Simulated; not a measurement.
**What DFT gives for Rb2O**

```xyz
3
Lattice="0.0000 3.4575 3.4575 3.4575 0.0000 3.4575 3.4575 3.4575 0.0000" Properties=species:S:1:pos:R:3 pbc="T T T"
O     0.0000    0.0000    0.0000
Rb    1.7287    1.7287    1.7287
Rb    5.1862    5.1862    5.1862
```

Method: PBE, no spin polarisation; PAW, plane waves to 420 eV, 7×7×7 Γ-centred mesh, fermi-dirac occupations (width 0.1 eV), atoms fixed.

(1) Is it stable against the elements?

(2) What is the band gap?

(3) What is the character of the valence top and the conduction bottom?

(4) Is the cell too large or too small?

(5) What do density and ELF say about some of the short contacts?

Origin: a known structure type with other elements, at an estimated volume, so it need not be a known compound.

Results:

(1) -0.89 eV an atom against the elements' usual phases (free molecules for gases, crystals otherwise, with no correction for O₂ or N₂), so it is bound against them; other compounds may still compete. Relaxing would lower it.

(2) The gap is 1.26 eV, indirect (the least direct gap found is 1.82 eV).

(3) Within 0.7 eV of the edges, the states project mainly on O p (89 %) below the gap and on Rb s (79 %) above it.

(4) The pressure is -0.4 GPa (compression positive), so with the atoms held at these fractions the cell is close to zero pressure.

(5) O–Rb at 2.99 Å: least valence density 0.11 e/Å³ and ELF 0.07 there, a closed-shell (ionic or weak) contact. Rb–Rb at 3.46 Å: least valence density 0.05 e/Å³ and ELF 0.02 there, a closed-shell (ionic or weak) contact. These are pseudo-fields; inside the PAW spheres they differ from the all-electron ones.

The run behind this (3 atoms in its input) took 11 s on one thread (processor not recorded). The program was a development build.
